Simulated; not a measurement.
The cell is B2SbAs as one 8-atom ordering (Pmn2_1) on the zincblende lattice; cell and atoms were relaxed with r2SCAN. Space group Pmn2_1 (No. 31), orthorhombic; a = 3.550 Å, b = 7.110 Å, c = 5.010 Å in the conventional setting, 15.81 Å³ an atom. As has 4 B at 2.06–2.13 Å; B has 3 As at 2.09–2.13 Å and 1 Sb at 2.28 Å; Sb has 4 B at 2.23–2.28 Å; B has 1 As at 2.06 Å and 3 Sb at 2.23–2.26 Å.

```
CELL_PARAMETERS angstrom
3.55002 0.00000 0.00000
0.00000 7.11038 0.00000
0.00000 0.00000 5.01001
ATOMIC_POSITIONS crystal
As 0.00000 0.38328 0.99579
B 0.50000 0.38969 0.23117
As 0.50000 0.61672 0.49579
B 0.00000 0.61031 0.73117
Sb 0.00000 0.86779 0.00240
B 0.50000 0.85968 0.27065
Sb 0.50000 0.13221 0.50240
B 0.00000 0.14032 0.77065
```

The questions ask for values computed with a PAW code on this geometry. (Calculated; non-magnetic; the phase may be known or hypothetical.)

Given (8×4×6 mesh): The PBE gap is indirect, 0.72 eV (Γ to Γ–Z (0.33 of the way from Γ)), below the direct gap of 0.80 eV at Γ.

**Question.** Estimate the gap with PBE+SOC on 8×4×6.

**Answer.** With PBE+SOC the valence top lies at Γ and the conduction bottom at Γ–Z (0.36 of the way from Γ), 0.68 eV higher; the smallest vertical gap, at Γ, is 0.77 eV. The gap differs by -0.04 eV from PBE's.

**Question.** Estimate the gap with r2SCAN on 8×4×6.

**Answer.** With r2SCAN the valence top lies at Γ and the conduction bottom at Γ–Z (0.36 of the way from Γ), 0.85 eV higher; the smallest vertical gap, at Γ, is 0.92 eV. The gap differs by +0.13 eV from PBE's.

**Question.** Order these levels by the gap that they give, smallest first.
A. PBE
B. r2SCAN
C. HSE06
D. PBE0

**Answer.** A (0.72 eV), B (0.85 eV), C (1.30 eV), D (1.98 eV).

**Question.** Roughly how does the cost of the PBE+SOC run (8×4×6) compare with r2SCAN's (8×4×6)?

**Answer.** About 4 times as much (2.3 core-minutes against 40 core-seconds, on 4 threads of Intel(R) Xeon(R) 6975P-C (Granite Rapids), on a shared host).

Only the levels marked +SOC include spin-orbit coupling.

Where an edge lies off the special points, it is a point of the mesh or the k point where a search put PBE's edge or least direct gap, reused for the other functionals, whose own edges may lie a little apart; PBE's own value is read along its path and can be a few hundredths of an eV high.

The meshes of the hybrids are coarse, so their gaps aren't converged to the digits shown.
